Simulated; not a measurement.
# HfN/SiC/Mo: conductance against the thickness of the layer, part 7 of 8

Aim: the conductance of HfN/SiC/Mo junctions as the barrier thickens. The lower electrode is HfN rock salt(001), the upper one Mo bcc(001); the barrier is SiC zinc blende(001) (C and C faces). In the first transport cell, after relaxation, the nearest pair of electrode and barrier is Hf–C at 2.28 Å, at a slant, at the lower face and Mo–C at 2.13 Å, at a slant, at the upper one. All share a net of side 3.097 Å, which strains the lower electrode by -3.3 %, the upper one by -1.7 % and the barrier by +0.0 %, against typed lattice constants near PBE's. The first steps treat the bulk electrodes alone.

PBE DFT, plane waves, PAW files (the session's first sound run).

So far, transmission at the Fermi level (a spin, zone mean): step 5 (the open system: T(E)) 0.00234; step 6 (40 atoms, atomic planes in the barrier 5, gap between the …) 0.00836; step 7 (42 atoms, atomic planes in the barrier 7, gap between the …) 0.00560.

## (10) Conductance on a fine mesh, 48 atoms

Level of this step: PBE DFT, plane waves, PAW files; ballistic transmission by layer matching between semi-infinite leads.

System of this step: HfN/SiC/Mo. The cell holds 48 atoms: 12 N, 12 Hf, 7 C, 6 Si and 11 Mo. Cell: a = 3.097 Å, b = 3.097 Å, c = 72.318 Å, α = 90.0°, β = 90.0°, γ = 90.0°. Regions: left electrode, 24 atoms (12 N and 12 Hf); barrier, 13 atoms (7 C and 6 Si); right electrode, 11 atoms (11 Mo). Vacuum lies along c.

Barrier layers are added or taken out in the middle, and the relaxed faces stay.

input.yaml

```yaml
crystal:
  lattice:
    - [3.097, 0.0, 0.0]
    - [0.0, 3.097, 0.0]
    - [0.0, 0.0, 72.3183355969]
  atoms:
    - { symbol: "N", position: [0.65463034, 0.65491422, 0.0967942631] }
    - { symbol: Hf, position: [0.15463034, 0.15491422, 0.0967942631] }
    - { symbol: "N", position: [0.15463034, 0.15491422, 0.1286750703] }
    - { symbol: Hf, position: [0.65463034, 0.65491422, 0.1286750703] }
    - { symbol: "N", position: [0.65463034, 0.65491422, 0.1605558776] }
    - { symbol: Hf, position: [0.15463034, 0.15491422, 0.1605558776] }
    - { symbol: "N", position: [0.15463034, 0.15491422, 0.1924366849] }
    - { symbol: Hf, position: [0.65463034, 0.65491422, 0.1924366849] }
    - { symbol: "N", position: [0.65463034, 0.65491422, 0.2243174922] }
    - { symbol: Hf, position: [0.15463034, 0.15491422, 0.2243174922] }
    - { symbol: "N", position: [0.15463034, 0.15491422, 0.2561982995] }
    - { symbol: Hf, position: [0.65463034, 0.65491422, 0.2561982995] }
    - { symbol: "N", position: [0.65463034, 0.65491422, 0.2880791067] }
    - { symbol: Hf, position: [0.15463034, 0.15491422, 0.2880791067] }
    - { symbol: "N", position: [0.15463034, 0.15491422, 0.319959914] }
    - { symbol: Hf, position: [0.65463034, 0.65491422, 0.319959914] }
    - { symbol: "N", position: [0.65463034, 0.65491422, 0.3518407213] }
    - { symbol: Hf, position: [0.15463034, 0.15491422, 0.3518407213] }
    - { symbol: "N", position: [0.15463034, 0.15491422, 0.3837215286] }
    - { symbol: Hf, position: [0.65463034, 0.65491422, 0.3837215286] }
    - { symbol: "N", position: [0.65463034, 0.65491422, 0.4156023359] }
    - { symbol: Hf, position: [0.15463034, 0.15491422, 0.4156023359] }
    - { symbol: "N", position: [0.15469492, 0.15483538, 0.4457136753] }
    - { symbol: Hf, position: [0.65460112, 0.65483383, 0.4553935399] }
    - { symbol: C, position: [0.15486142, 0.65479462, 0.4785955973] }
    - { symbol: Si, position: [0.15482551, 0.15477643, 0.4930357232] }
    - { symbol: C, position: [0.65483253, 0.15475828, 0.5087385551] }
    - { symbol: Si, position: [0.6548314, 0.6547471, 0.5234729556] }
    - { symbol: C, position: [0.15484098, 0.65474332, 0.5389513971] }
    - { symbol: Si, position: [0.1548314, 0.1547471, 0.5537597035] }
    - { symbol: C, position: [0.65484098, 0.15474332, 0.569238145] }
    - { symbol: Si, position: [0.6548314, 0.6547471, 0.5840464514] }
    - { symbol: C, position: [0.15484098, 0.65474332, 0.5995248929] }
    - { symbol: Si, position: [0.15484752, 0.15473723, 0.6143331992] }
    - { symbol: C, position: [0.65485619, 0.15472761, 0.6297760294] }
    - { symbol: Si, position: [0.65486502, 0.65472485, 0.6446251995] }
    - { symbol: C, position: [0.1548637, 0.65468106, 0.6606012092] }
    - { symbol: Mo, position: [0.65491756, 0.65453689, 0.6807497894] }
    - { symbol: Mo, position: [0.15483528, 0.15450365, 0.7036979109] }
    - { symbol: Mo, position: [0.65483528, 0.65450365, 0.7258654471] }
    - { symbol: Mo, position: [0.15483528, 0.15450365, 0.7480329833] }
    - { symbol: Mo, position: [0.65483528, 0.65450365, 0.7702005196] }
    - { symbol: Mo, position: [0.15483528, 0.15450365, 0.7923680558] }
    - { symbol: Mo, position: [0.65483528, 0.65450365, 0.814535592] }
    - { symbol: Mo, position: [0.15483528, 0.15450365, 0.8367031283] }
    - { symbol: Mo, position: [0.65483528, 0.65450365, 0.8588706645] }
    - { symbol: Mo, position: [0.15483528, 0.15450365, 0.8810382007] }
    - { symbol: Mo, position: [0.65483528, 0.65450365, 0.9032057369] }
kpoints:
  mp_grid: { grid: [10, 10, 1] }
scf:
  occupations: { method: fermi_dirac, width: 0.1 }
  max_iter: 150
hamiltonian:
  xc: pbe
output:
  transmission:
    kmesh: [26, 26]
    e_range: [-0.26, 0.27]
    de: 0.0375
    leads: [[10, 12], [42, 43]]
```

On the command line:

```
dft run input.yaml --threads 4 --pin off --max-ram 12288MiB --backend cpu --events-out ev --progress --plain --runs-dir out
```

Numbers of over 12 decimals in the logs are rounded to 6 here.

Output:

```text
Engine: dft, x86_64-unknown-linux-gnu
Pseudopotentials: kind: paw
Pseudopotential: N, paw, valence charge 5, recommended cutoff 420 eV (normal), N.paw
Pseudopotential: Hf, paw, valence charge 26, recommended cutoff 420 eV (normal), Hf.paw
Pseudopotential: C, paw, valence charge 4, recommended cutoff 420 eV (normal), C.paw
Pseudopotential: Si, paw, valence charge 4, recommended cutoff 420 eV (normal), Si.paw
Pseudopotential: Mo, paw, valence charge 14, recommended cutoff 420 eV (normal), Mo.paw
Functional definition: PBE
  parameter kappa = 0.804
  parameter beta = 0.066725
  exchange = pbe_x(kappa = kappa, mu = beta*pi^2/3)
  correlation = pbe_c(beta = beta)
Crystal: 48 atoms, lattice volume = 693.635 Å³
Basis set: ecut = 420 eV, 13657 PW (Γ)
Bands: 347, of which v1, the nominal top of the filled ones, is band 289 counted from 1 (288 counted from 0)
Symmetry: 1 space group operations
Space group: P1 (ITA 1), of the structure as read, at distance tolerance 8.9e-5 Å
k-points: 52 of 100 (time reversal used)
Non-local potential: N, projectors of the file, l = 0: 2, l = 1: 2, l = 2: 1
Non-local potential: Hf, projectors of the file, l = 0: 3, l = 1: 2, l = 2: 2, l = 3: 3
Non-local potential: C, projectors of the file, l = 0: 2, l = 1: 2, l = 2: 1
Non-local potential: Si, projectors of the file, l = 0: 2, l = 1: 2, l = 2: 2
Non-local potential: Mo, projectors of the file, l = 0: 3, l = 1: 2, l = 2: 2, l = 3: 1
PAW form: soft (Blöchl's): semilocal exchange-correlation on the pseudo side does not see the compensation charge
PAW one-centre angular grid: N, 110 points (default); XC on 64 Gauss nodes
PAW one-centre angular grid: Hf, 590 points (default); XC on 64 Gauss nodes
PAW one-centre angular grid: C, 110 points (default); XC on 64 Gauss nodes
PAW one-centre angular grid: Si, 110 points (default); XC on 64 Gauss nodes
PAW one-centre angular grid: Mo, 590 points (default); XC on 64 Gauss nodes
Initial density: superposition of atomic densities (neutral atoms: chi_scale 0, normalization atom), corrected by the library's trained network
Initial wavefunctions: pseudopotential atomic-orbital guess
Functional: x = pbe(κ = 0.804, μ = 0.219515), c = pbe(β = 0.066725)
SCF iter   1: F=—  HF=-253387.704719 eV  |F-HF|=—  |Δ(HF+E_count)|=         —  Δρ=1.18e-2  dr2=1.55e2  ethr=1.77e-3  ⟨swp⟩=7.0  Hψ=74643  notcnv=0  defer=299
preconditioner: auto → LDOS  [metal: Δε(μ)=0.002 eV  Ē_g=14.628 eV  σ=0.100 eV  W_gap=0.00  n_scr=216 (ndim 8)  ℏωp=30.4 eV  f_vac=0.154  D(μ)=15.47/eV (n_scr^D=46)  β→1.0]
SCF iter   2: F=—  HF=-253387.106411 eV  |F-HF|=—  |Δ(HF+E_count)|=   5.98e-1  Δρ=1.07e-2  dr2=2.14e1  ethr=1.77e-3  ⟨swp⟩=2.1  Hψ=22743  notcnv=0  defer=644
SCF iter   3: F=—  HF=-253386.800759 eV  |F-HF|=—  |Δ(HF+E_count)|=   3.06e-1  Δρ=4.09e-3  dr2=2.11e0  ethr=1.77e-3  ⟨swp⟩=2.0  Hψ=20881  notcnv=0  defer=585
SCF iter   4: F=—  HF=-253386.781750 eV  |F-HF|=—  |Δ(HF+E_count)|=   1.90e-2  Δρ=1.29e-3  dr2=1.18e-1  ethr=3.65e-4  ⟨swp⟩=1.9  Hψ=21800  notcnv=0  defer=514
SCF iter   5: F=—  HF=-253386.771872 eV  |F-HF|=—  |Δ(HF+E_count)|=   9.88e-3  Δρ=5.36e-4  dr2=1.49e-2  ethr=2.05e-5  ⟨swp⟩=2.2  Hψ=24873  notcnv=0  defer=496
SCF iter   6: F=—  HF=-253386.770532 eV  |F-HF|=—  |Δ(HF+E_count)|=   1.34e-3  Δρ=1.84e-4  dr2=2.11e-3  ethr=2.58e-6  ⟨swp⟩=2.1  Hψ=23392  notcnv=0  defer=512
SCF iter   7: F=—  HF=-253386.770558 eV  |F-HF|=—  |Δ(HF+E_count)|=   2.66e-5  Δρ=7.32e-5  dr2=2.86e-4  ethr=3.64e-7  ⟨swp⟩=2.0  Hψ=23434  notcnv=0  defer=526
SCF iter   8: F=—  HF=-253386.770547 eV  |F-HF|=—  |Δ(HF+E_count)|=   1.17e-5  Δρ=2.75e-5  dr2=6.53e-5  ethr=4.94e-8  ⟨swp⟩=2.0  Hψ=26213  notcnv=0  defer=526
SCF iter   9: F=—  HF=-253386.771865 eV  |F-HF|=—  |Δ(HF+E_count)|=   1.32e-3  Δρ=2.15e-5  dr2=1.93e-5  ethr=1.13e-8  ⟨swp⟩=2.6  Hψ=28046  notcnv=0  defer=544
SCF iter  10: F=—  HF=-253386.771863 eV  |F-HF|=—  |Δ(HF+E_count)|=   1.35e-6  Δρ=9.76e-6  dr2=3.99e-6  ethr=3.33e-9  ⟨swp⟩=2.9  Hψ=28736  notcnv=0  defer=544
SCF iter  11: F=—  HF=-253386.771863 eV  |F-HF|=—  |Δ(HF+E_count)|=   8.80e-8  Δρ=5.20e-6  dr2=1.09e-6  ethr=6.90e-10  ⟨swp⟩=2.7  Hψ=26207  notcnv=0  defer=544
SCF iter  12: F=—  HF=-253386.771863 eV  |F-HF|=—  |Δ(HF+E_count)|=   1.22e-7  Δρ=2.64e-6  dr2=3.92e-7  ethr=1.88e-10  ⟨swp⟩=2.2  Hψ=27259  notcnv=0  defer=544
SCF iter  13: F=—  HF=-253386.771863 eV  |F-HF|=—  |Δ(HF+E_count)|=   5.10e-8  Δρ=1.91e-6  dr2=1.83e-7  ethr=6.78e-11  ⟨swp⟩=2.3  Hψ=27242  notcnv=0  defer=544
```

Run time: 8.3 min. Hardware: 4 threads of Intel Xeon Platinum 8375C at 2.90GHz (Ice Lake), shared host; peak memory 10 GiB.

Residual by cycle:

cycle, log10 residual and a bar from the least value:
```
        1        2.2 ##############################
        2        1.3 ###########################
        3        0.3 ########################
        4       -0.9 ####################
        5       -1.8 #################
        6       -2.7 ##############
        8       -4.2 #########
        9       -4.7 #######
       10       -5.4 ####
       11       -6.0 ###
       12       -6.4 #
       13       -6.7
```

The run was cut off at its time limit.

After 13 cycles the residual stands at 1.8e-7.

## (11) Conductance on a fine mesh, 50 atoms

System of this step: HfN/SiC/Mo. The cell holds 50 atoms: 12 N, 12 Hf, 8 C, 7 Si and 11 Mo. Cell: a = 3.097 Å, b = 3.097 Å, c = 74.509 Å, α = 90.0°, β = 90.0°, γ = 90.0°. Regions: left electrode, 24 atoms (12 N and 12 Hf); barrier, 15 atoms (8 C and 7 Si); right electrode, 11 atoms (11 Mo). Vacuum lies along c.

Barrier layers are added or taken out in the middle, and the relaxed faces stay.

input.yaml

```yaml
crystal:
  lattice:
    - [3.097, 0.0, 0.0]
    - [0.0, 3.097, 0.0]
    - [0.0, 0.0, 74.5086227944]
  atoms:
    - { symbol: "N", position: [0.65463034, 0.65491422, 0.0939488577] }
    - { symbol: Hf, position: [0.15463034, 0.15491422, 0.0939488577] }
    - { symbol: "N", position: [0.15463034, 0.15491422, 0.1248924832] }
    - { symbol: Hf, position: [0.65463034, 0.65491422, 0.1248924832] }
    - { symbol: "N", position: [0.65463034, 0.65491422, 0.1558361087] }
    - { symbol: Hf, position: [0.15463034, 0.15491422, 0.1558361087] }
    - { symbol: "N", position: [0.15463034, 0.15491422, 0.1867797342] }
    - { symbol: Hf, position: [0.65463034, 0.65491422, 0.1867797342] }
    - { symbol: "N", position: [0.65463034, 0.65491422, 0.2177233597] }
    - { symbol: Hf, position: [0.15463034, 0.15491422, 0.2177233597] }
    - { symbol: "N", position: [0.15463034, 0.15491422, 0.2486669852] }
    - { symbol: Hf, position: [0.65463034, 0.65491422, 0.2486669852] }
    - { symbol: "N", position: [0.65463034, 0.65491422, 0.2796106107] }
    - { symbol: Hf, position: [0.15463034, 0.15491422, 0.2796106107] }
    - { symbol: "N", position: [0.15463034, 0.15491422, 0.3105542362] }
    - { symbol: Hf, position: [0.65463034, 0.65491422, 0.3105542362] }
    - { symbol: "N", position: [0.65463034, 0.65491422, 0.3414978617] }
    - { symbol: Hf, position: [0.15463034, 0.15491422, 0.3414978617] }
    - { symbol: "N", position: [0.15463034, 0.15491422, 0.3724414871] }
    - { symbol: Hf, position: [0.65463034, 0.65491422, 0.3724414871] }
    - { symbol: "N", position: [0.65463034, 0.65491422, 0.4033851126] }
    - { symbol: Hf, position: [0.15463034, 0.15491422, 0.4033851126] }
    - { symbol: "N", position: [0.15469492, 0.15483538, 0.4326112863] }
    - { symbol: Hf, position: [0.65460112, 0.65483383, 0.4420065975] }
    - { symbol: C, position: [0.15486142, 0.65479462, 0.4645265974] }
    - { symbol: Si, position: [0.15482551, 0.15477643, 0.4785422351] }
    - { symbol: C, position: [0.65483253, 0.15475828, 0.49378346] }
    - { symbol: Si, position: [0.6548314, 0.6547471, 0.5080847217] }
    - { symbol: C, position: [0.15484098, 0.65474332, 0.5231081524] }
    - { symbol: Si, position: [0.1548314, 0.1547471, 0.5374811475] }
    - { symbol: C, position: [0.65484098, 0.15474332, 0.5525045781] }
    - { symbol: Si, position: [0.6548314, 0.6547471, 0.5668775732] }
    - { symbol: C, position: [0.15484098, 0.65474332, 0.5819010039] }
    - { symbol: Si, position: [0.1548314, 0.1547471, 0.596273999] }
    - { symbol: C, position: [0.65484098, 0.15474332, 0.6112974296] }
    - { symbol: Si, position: [0.65484752, 0.65473723, 0.6256704247] }
    - { symbol: C, position: [0.15485619, 0.65472761, 0.6406592909] }
    - { symbol: Si, position: [0.15486502, 0.15472485, 0.6550719485] }
    - { symbol: C, position: [0.6548637, 0.15468106, 0.6705783205] }
    - { symbol: Mo, position: [0.15491756, 0.15453689, 0.6901346045] }
    - { symbol: Mo, position: [0.65483528, 0.65450365, 0.7124081332] }
    - { symbol: Mo, position: [0.15483528, 0.15450365, 0.7339240231] }
    - { symbol: Mo, position: [0.65483528, 0.65450365, 0.755439913] }
    - { symbol: Mo, position: [0.15483528, 0.15450365, 0.7769558029] }
    - { symbol: Mo, position: [0.65483528, 0.65450365, 0.7984716928] }
    - { symbol: Mo, position: [0.15483528, 0.15450365, 0.8199875827] }
    - { symbol: Mo, position: [0.65483528, 0.65450365, 0.8415034726] }
    - { symbol: Mo, position: [0.15483528, 0.15450365, 0.8630193625] }
    - { symbol: Mo, position: [0.65483528, 0.65450365, 0.8845352524] }
    - { symbol: Mo, position: [0.15483528, 0.15450365, 0.9060511423] }
kpoints:
  mp_grid: { grid: [10, 10, 1] }
scf:
  occupations: { method: fermi_dirac, width: 0.1 }
  max_iter: 150
hamiltonian:
  xc: pbe
output:
  transmission:
    kmesh: [26, 26]
    e_range: [-0.26, 0.27]
    de: 0.0375
    leads: [[10, 12], [44, 45]]
```

Output:

```text
Engine: dft, x86_64-unknown-linux-gnu
Pseudopotentials: kind: paw
Pseudopotential: N, paw, valence charge 5, recommended cutoff 420 eV (normal), N.paw
Pseudopotential: Hf, paw, valence charge 26, recommended cutoff 420 eV (normal), Hf.paw
Pseudopotential: C, paw, valence charge 4, recommended cutoff 420 eV (normal), C.paw
Pseudopotential: Si, paw, valence charge 4, recommended cutoff 420 eV (normal), Si.paw
Pseudopotential: Mo, paw, valence charge 14, recommended cutoff 420 eV (normal), Mo.paw
Functional definition: PBE
  parameter kappa = 0.804
  parameter beta = 0.066725
  exchange = pbe_x(kappa = kappa, mu = beta*pi^2/3)
  correlation = pbe_c(beta = beta)
Crystal: 50 atoms, lattice volume = 714.643 Å³
Basis set: ecut = 420 eV, 14089 PW (Γ)
Bands: 352, of which v1, the nominal top of the filled ones, is band 293 counted from 1 (292 counted from 0)
Symmetry: 1 space group operations
Space group: P1 (ITA 1), of the structure as read, at distance tolerance 8.9e-5 Å
k-points: 52 of 100 (time reversal used)
Non-local potential: N, projectors of the file, l = 0: 2, l = 1: 2, l = 2: 1
Non-local potential: Hf, projectors of the file, l = 0: 3, l = 1: 2, l = 2: 2, l = 3: 3
Non-local potential: C, projectors of the file, l = 0: 2, l = 1: 2, l = 2: 1
Non-local potential: Si, projectors of the file, l = 0: 2, l = 1: 2, l = 2: 2
Non-local potential: Mo, projectors of the file, l = 0: 3, l = 1: 2, l = 2: 2, l = 3: 1
PAW form: soft (Blöchl's): semilocal exchange-correlation on the pseudo side does not see the compensation charge
PAW one-centre angular grid: N, 110 points (default); XC on 64 Gauss nodes
PAW one-centre angular grid: Hf, 590 points (default); XC on 64 Gauss nodes
PAW one-centre angular grid: C, 110 points (default); XC on 64 Gauss nodes
PAW one-centre angular grid: Si, 110 points (default); XC on 64 Gauss nodes
PAW one-centre angular grid: Mo, 590 points (default); XC on 64 Gauss nodes
Initial density: superposition of atomic densities (neutral atoms: chi_scale 0, normalization atom), corrected by the library's trained network
Initial wavefunctions: pseudopotential atomic-orbital guess
Functional: x = pbe(κ = 0.804, μ = 0.219515), c = pbe(β = 0.066725)
SCF iter   1: F=—  HF=-254274.853798 eV  |F-HF|=—  |Δ(HF+E_count)|=         —  Δρ=1.16e-2  dr2=1.56e2  ethr=1.77e-3  ⟨swp⟩=7.0  Hψ=76682  notcnv=0  defer=214
preconditioner: auto → LDOS  [metal: Δε(μ)=0.003 eV  Ē_g=14.552 eV  σ=0.100 eV  W_gap=0.01  n_scr=226 (ndim 8)  ℏωp=30.2 eV  f_vac=0.149  D(μ)=15.51/eV (n_scr^D=46)  β→1.0]
SCF iter   2: F=—  HF=-254274.280403 eV  |F-HF|=—  |Δ(HF+E_count)|=   5.73e-1  Δρ=1.05e-2  dr2=2.18e1  ethr=1.77e-3  ⟨swp⟩=2.0  Hψ=22974  notcnv=0  defer=673
SCF iter   3: F=—  HF=-254273.984487 eV  |F-HF|=—  |Δ(HF+E_count)|=   2.96e-1  Δρ=4.69e-3  dr2=3.20e0  ethr=1.77e-3  ⟨swp⟩=2.2  Hψ=27483  notcnv=0  defer=501
SCF iter   4: F=—  HF=-254273.951450 eV  |F-HF|=—  |Δ(HF+E_count)|=   3.30e-2  Δρ=1.73e-3  dr2=2.66e-1  ethr=5.47e-4  ⟨swp⟩=2.4  Hψ=25073  notcnv=0  defer=567
SCF iter   5: F=—  HF=-254273.924605 eV  |F-HF|=—  |Δ(HF+E_count)|=   2.68e-2  Δρ=6.81e-4  dr2=3.16e-2  ethr=4.54e-5  ⟨swp⟩=2.2  Hψ=24276  notcnv=0  defer=516
SCF iter   6: F=—  HF=-254273.923690 eV  |F-HF|=—  |Δ(HF+E_count)|=   9.14e-4  Δρ=2.70e-4  dr2=4.58e-3  ethr=5.38e-6  ⟨swp⟩=2.0  Hψ=22895  notcnv=0  defer=530
SCF iter   7: F=—  HF=-254273.923651 eV  |F-HF|=—  |Δ(HF+E_count)|=   3.96e-5  Δρ=1.11e-4  dr2=8.03e-4  ethr=7.81e-7  ⟨swp⟩=2.0  Hψ=22911  notcnv=0  defer=530
SCF iter   8: F=—  HF=-254273.923656 eV  |F-HF|=—  |Δ(HF+E_count)|=   5.31e-6  Δρ=4.74e-5  dr2=1.76e-4  ethr=1.37e-7  ⟨swp⟩=2.1  Hψ=24428  notcnv=0  defer=530
SCF iter   9: F=—  HF=-254273.923645 eV  |F-HF|=—  |Δ(HF+E_count)|=   1.08e-5  Δρ=2.56e-5  dr2=4.80e-5  ethr=3.00e-8  ⟨swp⟩=2.6  Hψ=26131  notcnv=0  defer=530
SCF iter  10: F=—  HF=-254273.923357 eV  |F-HF|=—  |Δ(HF+E_count)|=   2.88e-4  Δρ=1.31e-5  dr2=1.04e-5  ethr=8.20e-9  ⟨swp⟩=2.8  Hψ=27187  notcnv=0  defer=544
SCF iter  11: F=—  HF=-254273.923358 eV  |F-HF|=—  |Δ(HF+E_count)|=   4.84e-7  Δρ=7.24e-6  dr2=2.20e-6  ethr=1.77e-9  ⟨swp⟩=2.4  Hψ=25746  notcnv=0  defer=546
Error: SIGTERM received: cancelled by the caller after 11 completed SCF iterations
```

It took 5.5 min on 4 threads; peak memory 11 GiB.

Residual by cycle:

cycle, log10 residual and a bar from the least value:
```
        1        2.2 ##############################
        2        1.3 ###########################
        3        0.5 ########################
        4       -0.6 ###################
        5       -1.5 ################
        6       -2.3 #############
        7       -3.1 ##########
        8       -3.8 #######
        9       -4.3 #####
       10       -5.0 ###
       11       -5.7
```

The run was cut off at its time limit.

After 11 cycles the residual stands at 2.2e-6.

The program's message: “Error: SIGTERM received: cancelled by the caller after 11 completed SCF iterations”

(Part 7 of 8 ends here.)

[Logs are printed without paths, hosts, clocks, repeated set-up lines and the standing remarks that a program may print on its own settings, such as how far it seeks lower states.]

[Hosts, paths, dates, database ids (printed as entryN), source tags and the programs' standing remarks are cut or masked in the printed files.]
